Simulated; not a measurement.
All numbers below come from DFT PBE, scalar-relativistic, plane waves, PAW. All cells share a 420 eV cutoff and Γ-centred k meshes spaced at most about 0.3 Å⁻¹ (about 0.25 or finer for metals, 2π included). Spin is collinear in cells that carry moments; the others ran without spin or lost their moments.

These are static total energies at zero pressure.

Task: Which of these relaxed structures of La4ZrO is the lowest in energy?
A. (parallel moments up to 2.1 μB, with smaller opposite ones on La) Space group F-43m (No. 216), cubic, a = 10.219 Å. La has 1 O at 2.27 Å, 6 La at 3.52–3.71 Å and 3 Zr at 4.25 Å; Zr has 12 La at 4.25 Å and 4 O at 4.43 Å; around O lie 4 La at 2.27 Å and 4 Zr at 4.43 Å.
B. (parallel moments up to 0.6 μB) Space group F-43m (No. 216), cubic, a = 8.966 Å. La has 6 La at 3.13–3.21 Å, 3 Zr at 3.71 Å and 3 O at 3.72 Å; around Zr lie 12 La at 3.71 Å and 4 O at 3.88 Å; O has 12 La at 3.72 Å and 4 Zr at 3.88 Å.
C. (no moments) Space group P-6m2 (No. 187), hexagonal, a = 6.392 Å, c = 5.430 Å. La on a site of symmetry -6m2 has 6 La at 3.31 Å, 3 Zr at 3.69 Å and 3 O at 3.69 Å; La on a site of symmetry mm2 has 6 La at 3.10–3.31 Å, 2 Zr at 3.25 Å and 4 O at 4.19 Å; Zr has 6 La at 3.25 Å, 3 O at 3.69 Å and 3 La at 3.69 Å; around O lie 3 Zr at 3.69 Å, 3 La at 3.69 Å and 12 La at 4.19 Å.

Result: A. The next of these, B, lies 0.46 eV/atom higher. All come from invented guesses. The lowest form computed isn't among them: it has space group I4/mmm (No. 139), 34.5 Å³/atom and lies 87 meV/atom below the best shown. Even the lowest of the cells shown lies +0.22 eV/atom against the elements.

The magnetic state reached may not be the lowest. Cells relaxed within their symmetry can be saddle points. Some types were kept out of the candidates beforehand, so the set may lack a known form.
